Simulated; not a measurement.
# TaTe (P1): convergence with smearing width

Aim: find how far smearing width must go before the results for TaTe settle, at PBEsol+U. This setting moves, with any that are tied to it; all else stays.

Everything below comes from runs of the program. Logs are shortened: lines on timing, memory, paths and dates and some standing lists are left out, and cuts for length are marked.

## 1. The cell of the first run

The typed cell holds 2 atoms: a = 3.617 Å, b = 3.617 Å, c = 3.617 Å, α = 90.00°, β = 90.00°, γ = 90.00°.

The cell was built by a generator and needn't be a form met in nature.

The cell isn't the ideal one: atoms moved at random, drawn with an rms of 0.05 Å.

## 2. With smearing width 0.3 eV

input.yaml reads:

```yaml
crystal:
  lattice:
    - [3.61694559, 0.0, 0.0]
    - [0.0, 3.61694559, 0.0]
    - [0.0, 0.0, 3.61694559]
  atoms:
    - { symbol: Ta, position: [-0.005598, 0.003217, -0.0009] }
    - { symbol: Te, position: [0.508129, 0.507752, 0.499835] }
hamiltonian:
  xc: pbesol
  pseudopotentials: { kind: paw }
  hubbard: { sites: [{ species: Ta, l: d, u_eff: 8.0 }] }
kpoints:
  mp_grid: { grid: [5, 5, 5] }
scf:
  occupations: { method: methfessel_paxton, width: 0.3 }
output:
  forces: true
  stress: true
  eigenvalues: true
```

Potentials or basis: built-in PAW.

Launch:

```console
> dft run input.yaml --threads 2 --pin off --max-ram 5632MiB --backend cpu --events-out ev --progress --plain --runs-dir out
```

The log of the run:

```text
Warning: RAYON_NUM_THREADS=2 ignored (pool sized by the plan → 2); use --threads N
Ta: projections on atomic orbitals take those of the free atom [Kr 4d10 4f14] 5s2 5p6 5d3 6s2, of charge +0.00 (hamiltonian.pseudopotentials.projection_atoms); the dataset's partial waves leave at most 6.0e-5 of an orbital's norm unspanned inside its sphere
Te: projections on atomic orbitals take those of the free atom [Kr] 4d10 5s2 5p4, of charge +0.00 (hamiltonian.pseudopotentials.projection_atoms); the dataset's partial waves leave at most 7.8e-6 of an orbital's norm unspanned inside its sphere
Engine: dft, aarch64-unknown-linux-gnu
Pseudopotentials: kind: paw
Pseudopotential: Ta, paw, valence charge 13, recommended cutoff 420 eV (normal), Ta.paw
Pseudopotential: Te, paw, valence charge 16, recommended cutoff 420 eV (normal), Te.paw
Functional definition: PBEsol
  exchange = pbesol_x
  correlation = pbesol_c
Crystal: 2 atoms, lattice volume = 47.318 Å³
Basis set: ecut = 420 eV, 925 PW (Γ), exchange–correlation on 50×50×50 points (8 copies of the dense FFT grid, shifted against one another)
Bands: 19, of which v1, the nominal top of the filled ones, is band 15 counted from 1 (14 counted from 0)
Symmetry: 1 space group operations
Space group: P1 (ITA 1), of the structure as read, at distance tolerance 3.6e-5 Å
k-points: 63 of 125 (time reversal used)
Non-local potential: Ta, projectors of the file, l = 0: 3, l = 1: 2, l = 2: 2, l = 3: 1
Non-local potential: Te, projectors of the file, l = 0: 2, l = 1: 2, l = 2: 2, l = 3: 2
PAW form: soft (Blöchl's): semilocal exchange-correlation on the pseudo side does not see the compensation charge
PAW frozen core: Ta, regenerated for the run's functional, and the local potential with it (the file was generated under x = pbe(κ = 0.804, μ = 0.2195149727645171), c = pbe(β = 0.06672455060314922))
PAW frozen core: Te, regenerated for the run's functional, and the local potential with it (the file was generated under x = pbe(κ = 0.804, μ = 0.2195149727645171), c = pbe(β = 0.06672455060314922))
PAW one-centre angular grid: Ta, 590 points (default); XC on 64 Gauss nodes
PAW one-centre angular grid: Te, 590 points (default); XC on 64 Gauss nodes
Initial density: superposition of atomic densities (chi_scale 0.1, normalization cell, long waves kept (reshape's long-wave potential 0.00 eV rms))
Initial wavefunctions: pseudopotential atomic-orbital guess
Functional: x = pbesol(κ = 0.804, μ = 0.12345679012345678), c = pbesol(β = 0.046)
iter 1 solved again at ethr=2.02e-3 eV; its pass at ethr=3.10e-3 eV (dr2=5.87e-1 eV) is discarded
SCF iter   1: F=—  HF=-16697.546282 eV  |F-HF|=—  |Δ(HF+E_count)|=         —  Δρ=3.34e-2  dr2=5.87e-1  ethr=2.02e-3  ⟨swp⟩=1.0  Hψ=7151  notcnv=0
preconditioner: auto → Resta (q_TF=auto, 2.515 Å⁻¹)  ε∞=7.6  [insulator: Δε(μ)=0.294 eV  Ē_g=6.990 eV  σ=0.300 eV  W_gap=0.59  n_scr=18 (ndim 8)  ℏωp=17.9 eV  f_vac=0.000  D(μ)=3.15/eV (n_scr^D=26)  ε∞_Penn≈7.6]
SCF iter   2: F=—  HF=-16697.800341 eV  |F-HF|=—  |Δ(HF+E_count)|=   2.54e-1  S|Δr|=    0.00e0  Δρ=2.22e-2  dr2=2.12e-1  ethr=2.02e-3  ⟨swp⟩=2.8  Hψ=1949  notcnv=0
SCF iter   3: F=—  HF=-16698.516648 eV  |F-HF|=—  |Δ(HF+E_count)|=   7.16e-1  S|Δr|=    0.00e0  Δρ=1.62e-2  dr2=4.62e-2  ethr=7.33e-4  ⟨swp⟩=2.0  Hψ=1841  notcnv=0
SCF iter   4: F=—  HF=-16698.846556 eV  |F-HF|=—  |Δ(HF+E_count)|=   3.30e-1  S|Δr|=    0.00e0  Δρ=1.07e-2  dr2=3.43e-2  ethr=1.59e-4  ⟨swp⟩=1.4  Hψ=1590  notcnv=0
SCF iter   5: F=—  HF=-16698.911577 eV  |F-HF|=—  |Δ(HF+E_count)|=   6.50e-2  S|Δr|=    0.00e0  Δρ=6.21e-3  dr2=3.88e-2  ethr=1.18e-4  ⟨swp⟩=2.1  Hψ=2015  notcnv=0
SCF iter   6: F=—  HF=-16698.909368 eV  |F-HF|=—  |Δ(HF+E_count)|=   2.21e-3  S|Δr|=    0.00e0  Δρ=2.64e-3  dr2=4.59e-3  ethr=1.18e-4  ⟨swp⟩=1.4  Hψ=1575  notcnv=0
SCF iter   7: F=—  HF=-16698.910581 eV  |F-HF|=—  |Δ(HF+E_count)|=   1.21e-3  S|Δr|=    0.00e0  Δρ=5.34e-4  dr2=4.16e-5  ethr=1.58e-5  ⟨swp⟩=2.4  Hψ=2028  notcnv=0
SCF iter   8: F=—  HF=-16698.910864 eV  |F-HF|=—  |Δ(HF+E_count)|=   2.83e-4  S|Δr|=    0.00e0  Δρ=4.61e-4  dr2=1.06e-4  ethr=1.43e-7  ⟨swp⟩=2.5  Hψ=1926  notcnv=0
SCF iter   9: F=—  HF=-16698.911084 eV  |F-HF|=—  |Δ(HF+E_count)|=   2.20e-4  S|Δr|=    0.00e0  Δρ=7.49e-4  dr2=1.58e-4  ethr=1.43e-7  ⟨swp⟩=2.2  Hψ=1890  notcnv=0  recentre
SCF iter  10: F=—  HF=-16698.910839 eV  |F-HF|=—  |Δ(HF+E_count)|=   2.45e-4  S|Δr|=    0.00e0  Δρ=4.58e-4  dr2=1.66e-4  ethr=1.43e-7  ⟨swp⟩=2.0  Hψ=2166  notcnv=0
SCF iter  11: F=—  HF=-16698.910792 eV  |F-HF|=—  |Δ(HF+E_count)|=   4.76e-5  S|Δr|=    0.00e0  Δρ=6.47e-5  dr2=2.76e-6  ethr=1.43e-7  ⟨swp⟩=2.2  Hψ=1793  notcnv=0
SCF iter  12: F=—  HF=-16698.910796 eV  |F-HF|=—  |Δ(HF+E_count)|=   3.89e-6  S|Δr|=    0.00e0  Δρ=1.79e-5  dr2=2.40e-7  ethr=9.52e-9  ⟨swp⟩=2.3  Hψ=1545  notcnv=0
SCF iter  13: F=—  HF=-16698.910796 eV  |F-HF|=—  |Δ(HF+E_count)|=   2.05e-7  S|Δr|=    0.00e0  Δρ=2.00e-5  dr2=1.13e-7  ethr=3.45e-10  ⟨swp⟩=6.0  Hψ=5194  notcnv=0
SCF iter  14: F=-16698.910796 eV  HF=-16698.910796 eV  |F-HF|=6.93e-8  |Δ(HF+E_count)|=   1.62e-7  S|Δr|=    0.00e0  Δρ=1.17e-5  dr2=4.32e-8  ethr=3.45e-10  ⟨swp⟩=4.3  Hψ=3635  notcnv=0
SCF 1 converged in 14 iterations: F = -16698.910796 eV  dr2 = 4.32e-8
SCF converged after 14 iterations
Stability not checked: this state was not tested for a lower state beside it, because cold or Methfessel-Paxton smearing, or corrected tetrahedra, fill the levels in a way that the test cannot read (fill_not_monotonic; see scf.lower_state_search)
Free energy (F): -16698.910796 eV
Harris-Foulkes:  -16698.910796 eV  (|F-HF|=6.93e-8)
Internal energy: -16698.877102 eV  (E = F + TS)
E sigma→0 (E₀):  -16698.902372 eV
Entropy (-TS):   -0.033694 eV (-16.847 meV/atom)
Fermi energy:    14.355646 eV
--- Per-component energies (eV) ---
  E_band       = -347.315244
  E_kinetic    = 548.209909
  E_local      = -1604.488685  (includes V_loc(G=0)·N_el)
  E_nonlocal   = -291.864077
  E_hartree    = 903.228997
  E_xc         = -339.454023
  E_vxc        = -306.784530  (∫ρ·V_xc dr)
  E_hubbard    = 5.798781  (on-site DFT+U / exact-exchange correction)
  E_vhub       = -4.050417  (the Hubbard potential's part of the band-sum identity)
  E_paw        = -12856.846441  (= ΣΔE_a)
  E_vpaw       = -494.794800  (= ΣTr[D̂ρ^β])
  E_aug_tail   = -0.000049  (compensation charges beyond the density's cutoff)
  E_ewald      = -3064.049975
  E_core_change = 0.588462  (= ΣΔE_core)
  E_smearing   = -0.033694  (= −TS)
  E_closure    = -0.000000  (closes the sum)
  Σ components = -16698.910796   (vs F -16698.910796, Δ=0.00e0)
--- Forces (eV/Å), atoms counted from 1 ---
  atom   1  Ta     0.19180348     0.06390929     0.01036908
  atom   2  Te    -0.19181284    -0.06391555    -0.01037062
  max |Σ_I F_I| component: 9.36e-6 eV/Å
--- Stress (GPa, compression-positive) ---
       -2.407187       0.058486       0.009497
        0.058486      -2.332401       0.003159
        0.009497       0.003159      -2.316807
  P = ⅓ Tr σ = -2.3521 GPa (-23.521 kbar)
--- Band table (eV; the first three rows and the last of 63) ---
  k-point 0: bands = ["-54.3380", "-22.2194", "-22.2192", "-22.2090", "-22.2089", "-22.2087", "-20.7437", "-20.7426", "-20.7421", "1.1385", "10.2971", "10.3037", "13.3115", "13.3131", "13.3306", "15.2010", "18.4071", "18.4195", "18.4199"]
  k-point 1: bands = ["-54.3383", "-22.2185", "-22.2136", "-22.2126", "-22.2123", "-22.2091", "-20.7704", "-20.7390", "-20.7375", "1.5296", "9.3179", "10.4921", "12.6431", "13.3312", "13.3499", "17.2702", "18.4662", "18.6910", "18.6950"]
  k-point 2: bands = ["-54.3436", "-22.2185", "-22.2182", "-22.2170", "-22.2095", "-22.2042", "-20.8106", "-20.7318", "-20.7303", "2.3966", "7.2123", "10.8502", "13.3338", "13.3454", "14.2892", "18.5274", "18.5706", "19.4678", "19.7098"]
  k-point 62: bands = ["-54.3379", "-22.2216", "-22.2145", "-22.2128", "-22.2083", "-22.2006", "-20.8021", "-20.7604", "-20.7545", "3.0940", "8.3340", "11.0648", "11.8472", "12.3054", "14.2722", "16.6093", "17.6755", "19.0662", "19.6022"]
Occupation matrices written to <dir>
```

It took 7.1 s on 2 threads of Arm Neoverse V1, shared host; peak memory 0.4 GiB.

What came out:

| Property | Result |
| --- | --- |
| Free energy | -16698.9108 eV |
| Pressure | -2.4 GPa |
| Largest force | 0.202 eV/Å |
| Band gap on the k mesh | none (metal or under the smearing width) |

## 3. With smearing width 0.2 eV

input.yaml, as its differences from that of step 2:

```diff
@@ -15,3 +15,3 @@
 scf:
-  occupations: { method: methfessel_paxton, width: 0.3 }
+  occupations: { method: methfessel_paxton, width: 0.2 }
 output:
```

Potentials or basis: built-in PAW.

Launch:

```console
> dft run input.yaml --threads 2 --pin off --max-ram 5632MiB --backend cpu --events-out ev --progress --plain --runs-dir out
```

It took 7.4 s on 2 threads of Arm Neoverse V1, shared host; peak memory 0.4 GiB.

What came out:

```
Free energy            : -16698.9009 eV
Pressure               : -2.3 GPa
Largest force          : 0.208 eV/Å
Band gap on the k mesh : none (metal or under the smearing width)
```

## 4. With smearing width 0.15 eV

input.yaml, as its differences from that of step 3:

```diff
@@ -15,3 +15,3 @@
 scf:
-  occupations: { method: methfessel_paxton, width: 0.2 }
+  occupations: { method: methfessel_paxton, width: 0.15 }
 output:
```

Launch:

```console
> dft run input.yaml --threads 2 --pin off --max-ram 5632MiB --backend cpu --events-out ev --progress --plain --runs-dir out
```

Wall time 7.4 s (2 threads of Arm Neoverse V1, shared host); peak memory 0.4 GiB.

What came out:

```
Free energy            : -16698.8978 eV
Pressure               : -2.2 GPa
Largest force          : 0.212 eV/Å
Band gap on the k mesh : none (metal or under the smearing width)
```

## 5. With smearing width 0.1 eV

input.yaml, as its differences from that of step 4:

```diff
@@ -15,3 +15,3 @@
 scf:
-  occupations: { method: methfessel_paxton, width: 0.15 }
+  occupations: { method: methfessel_paxton, width: 0.1 }
 output:
```

Launch:

```console
> dft run input.yaml --threads 2 --pin off --max-ram 5632MiB --backend cpu --events-out ev --progress --plain --runs-dir out
```

Run time: 9.8 s. Hardware: 2 threads of Arm Neoverse V1, shared host; peak memory 0.4 GiB.

What came out:

```
Free energy            : -16698.8959 eV
Pressure               : -2.2 GPa
Largest force          : 0.216 eV/Å
Band gap on the k mesh : none (metal or under the smearing width)
```

## 6. With smearing width 0.05 eV

input.yaml, as its differences from that of step 5:

```diff
@@ -15,3 +15,3 @@
 scf:
-  occupations: { method: methfessel_paxton, width: 0.1 }
+  occupations: { method: methfessel_paxton, width: 0.05 }
 output:
```

Potentials or basis: built-in PAW.

Launch:

```console
> dft run input.yaml --threads 2 --pin off --max-ram 5632MiB --backend cpu --events-out ev --progress --plain --runs-dir out
```

It took 14 s on 2 threads of Arm Neoverse V1, shared host; peak memory 0.4 GiB.

It converged, with:

| Property | Result |
| --- | --- |
| Free energy | -16699.0597 eV |
| Pressure | -1.1 GPa |
| Largest force | 0.188 eV/Å |
| Band gap on the k mesh | none (metal or under the smearing width) |

## 7. With smearing width 0.025 eV

input.yaml, as its differences from that of step 6:

```diff
@@ -15,3 +15,3 @@
 scf:
-  occupations: { method: methfessel_paxton, width: 0.05 }
+  occupations: { method: methfessel_paxton, width: 0.025 }
 output:
```

Launch:

```console
> dft run input.yaml --threads 2 --pin off --max-ram 5632MiB --backend cpu --events-out ev --progress --plain --runs-dir out
```

Wall time 12 s (2 threads of Arm Neoverse V1, shared host); peak memory 0.4 GiB.

Results (log left out):

```yaml
Free_energy: -16699.0596 eV
Pressure: -1.1 GPa
Largest_force: 0.175 eV/Å
Band_gap_on_the_k_mesh: none (metal or under the smearing width)
```

## 8. With smearing width 0.01 eV

input.yaml, as its differences from that of step 7:

```diff
@@ -15,3 +15,3 @@
 scf:
-  occupations: { method: methfessel_paxton, width: 0.025 }
+  occupations: { method: methfessel_paxton, width: 0.01 }
 output:
```

Launch:

```console
> dft run input.yaml --threads 2 --pin off --max-ram 5632MiB --backend cpu --events-out ev --progress --plain --runs-dir out
```

Run time: 8.8 s. Hardware: 2 threads of Arm Neoverse V1, shared host; peak memory 0.4 GiB.

Results (log left out):

- Free energy: -16699.0594 eV
- Pressure: -1.1 GPa
- Largest force: 0.174 eV/Å
- Band gap on the k mesh: none (metal or under the smearing width)

## 9. With smearing width 0.005 eV

input.yaml, as its differences from that of step 8:

```diff
@@ -15,3 +15,3 @@
 scf:
-  occupations: { method: methfessel_paxton, width: 0.01 }
+  occupations: { method: methfessel_paxton, width: 0.005 }
 output:
```

Potentials or basis: built-in PAW.

Launch:

```console
> dft run input.yaml --threads 2 --pin off --max-ram 5632MiB --backend cpu --events-out ev --progress --plain --runs-dir out
```

Run time: 9.2 s. Hardware: 2 threads of Arm Neoverse V1, shared host; peak memory 0.39 GiB.

The run converged. Its results:

* Free energy: -16699.0594 eV
* Pressure: -1.1 GPa
* Largest force: 0.173 eV/Å
* Band gap on the k mesh: none (metal or under the smearing width)

## 10. Result

```csv
smearing width,"energy less the tightest run, at zero smearing (meV/atom)",pressure (GPa),largest force (eV/Å),SCF cycles,CPU time (s),peak memory (GiB)
0.3 eV,78.48,-2.35,0.202,14,14,0.4
0.2 eV,81.13,-2.31,0.208,17,15,0.4
0.15 eV,81.64,-2.23,0.212,17,15,0.4
0.1 eV,82.19,-2.15,0.216,23,19,0.4
0.05 eV,-0.10,-1.13,0.188,44,28,0.4
0.025 eV,-0.11,-1.15,0.175,29,24,0.4
0.01 eV,-0.03,-1.15,0.174,19,17,0.4
0.005 eV,0.00,-1.15,0.173,19,18,0.39
```

Against the tightest run, the energy stays within 1 meV/atom from 0.05 eV on; the pressure stays within 0.1 GPa from 0.05 eV on; the largest force stays within 0.005 eV/Å from 0.025 eV on. Narrower smearing needs a denser k mesh, so at a fixed mesh the narrowest width isn't the most accurate. The tightest run that finished is the yardstick and may itself not be fully converged.

Caveats: U without spin polarisation on a metal has little footing; the PAW data sets come from PBE, with cores solved anew for the run's functional, which leaves a small shift of forces and pressure; the U is typed as a test and isn't derived for this compound.
